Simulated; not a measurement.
Input and command of a calculation (plane waves; scalar-relativistic PAW potentials unless the input names others):

```yaml
crystal:
  lattice:
    - [3.8003435158, 0.0, 0.0]
    - [-1.9001717579, 3.2911940278, 0.0]
    - [0.0, 0.0, 5.0815376411]
  atoms:
    - { symbol: Al, position: [0.0, 0.0, 0.0] }
    - { symbol: Al, position: [0.0, 0.0, 0.5] }
    - { symbol: Ir, position: [0.3333333333, 0.6666666667, 0.25] }
    - { symbol: Ir, position: [0.6666666667, 0.3333333333, 0.75] }
basis:
  ecutwfc: 420
  ecutrho_ratio: 2
kpoints:
  mp_grid: { grid: [12, 12, 10] }
hamiltonian:
  xc: pbe
scf:
  occupations: { method: gaussian, width: 0.1 }
  max_iter: 80
output:
  forces: true
  eigenvalues: true
  stress: true
```

```bash
dft run input.yaml --threads 1 --pin off --max-ram 2560MiB --backend cpu --events-out ev --progress --plain --runs-dir out
```

Abridged log:
```
Warning: basis.ecutrho_ratio = 2 (ecutrho = 840 eV) is below the records' recommended 1680 eV
Basis set: ecut = 420 eV, 1253 PW (Γ), exchange–correlation on 48×48×60 points (8 copies of the dense FFT grid, shifted against one another)
Bands: 24, of which v1, the nominal top of the filled ones, is band 20 counted from 1 (19 counted from 0)
Symmetry: 24 space group operations
k-points: 114 of 1440
SCF iter   1: F=—  HF=-24946.711175 eV  |F-HF|=—  |Δ(HF+E_count)|=         —  Δρ=2.83e-3  dr2=1.88e-3  ethr=1.77e-3  ⟨swp⟩=5.2  Hψ=11800  notcnv=0
SCF iter   2: F=—  HF=-24946.711849 eV  |F-HF|=—  |Δ(HF+E_count)|=   6.74e-4  Δρ=1.66e-3  dr2=7.27e-4  ethr=4.71e-6  ⟨swp⟩=2.6  Hψ=5546  notcnv=0
SCF iter   3: F=—  HF=-24946.712166 eV  |F-HF|=—  |Δ(HF+E_count)|=   3.17e-4  Δρ=1.98e-4  dr2=1.80e-5  ethr=1.82e-6  ⟨swp⟩=2.0  Hψ=4034  notcnv=0
SCF iter   4: F=—  HF=-24946.712501 eV  |F-HF|=—  |Δ(HF+E_count)|=   3.35e-4  Δρ=6.29e-5  dr2=2.28e-6  ethr=4.50e-8  ⟨swp⟩=2.0  Hψ=4092  notcnv=0
SCF iter   5: F=—  HF=-24946.712502 eV  |F-HF|=—  |Δ(HF+E_count)|=   5.22e-7  Δρ=1.90e-5  dr2=2.20e-7  ethr=5.70e-9  ⟨swp⟩=2.1  Hψ=3504  notcnv=0
SCF iter   6: F=-24946.712502 eV  HF=-24946.712502 eV  |F-HF|=2.34e-9  |Δ(HF+E_count)|=   1.45e-8  Δρ=2.78e-6  dr2=5.04e-9  ethr=2.50e-10  ⟨swp⟩=4.1  Hψ=9158  notcnv=0
SCF 1 converged in 6 iterations: F = -24946.712502 eV  dr2 = 5.04e-9
SCF converged after 6 iterations
Free energy (F): -24946.712502 eV
Harris-Foulkes:  -24946.712502 eV  (|F-HF|=2.34e-9)
Internal energy: -24946.704472 eV  (E = F + TS)
E sigma→0 (E₀):  -24946.708487 eV
Entropy (-TS):   -0.008030 eV (-2.007 meV/atom)
Fermi energy:    14.496076 eV
--- Forces (eV/Å), atoms counted from 1 ---
  atom   1  Al     0.00000000     0.00000000     0.00000000
  atom   2  Al     0.00000000     0.00000000     0.00000000
  atom   3  Ir     0.00000000     0.00000000     0.00000000
  atom   4  Ir     0.00000000     0.00000000     0.00000000
--- Stress (GPa, compression-positive) ---
        0.019668       0.000000       0.000000
        0.000000       0.019668       0.000000
        0.000000       0.000000       0.036656
  P = ⅓ Tr σ = 0.0253 GPa (0.253 kbar)
settings of this run that can trade accuracy for cost: basis.ecutrho_ratio < 4. Do not mix this run's numbers with those of runs without the same settings; the input reference describes each key
```

One setting here is unusual or wrong in general: a density cutoff too low for products of the waves, which reach up to 4 times the waves' cutoff (basis.ecutrho_ratio: not typed → 2). For this cell it did little harm to the result: the run converged in 6 SCF iterations with an energy at zero smearing 0.18 meV/atom below the reference's, pressure 0.03 GPa, largest force 0.000 eV/Å, no gap on the mesh. A reference run on usual settings, whose relaxation ended at this geometry, converged, and the end of its own relaxation has pressure 0.02 GPa, largest force 0.000 eV/Å, no gap on the mesh.

Time: 9.2 s on 1 thread of Intel(R) Xeon(R) Platinum 8488C (Sapphire Rapids), on a shared host, peak memory 0.46 GiB.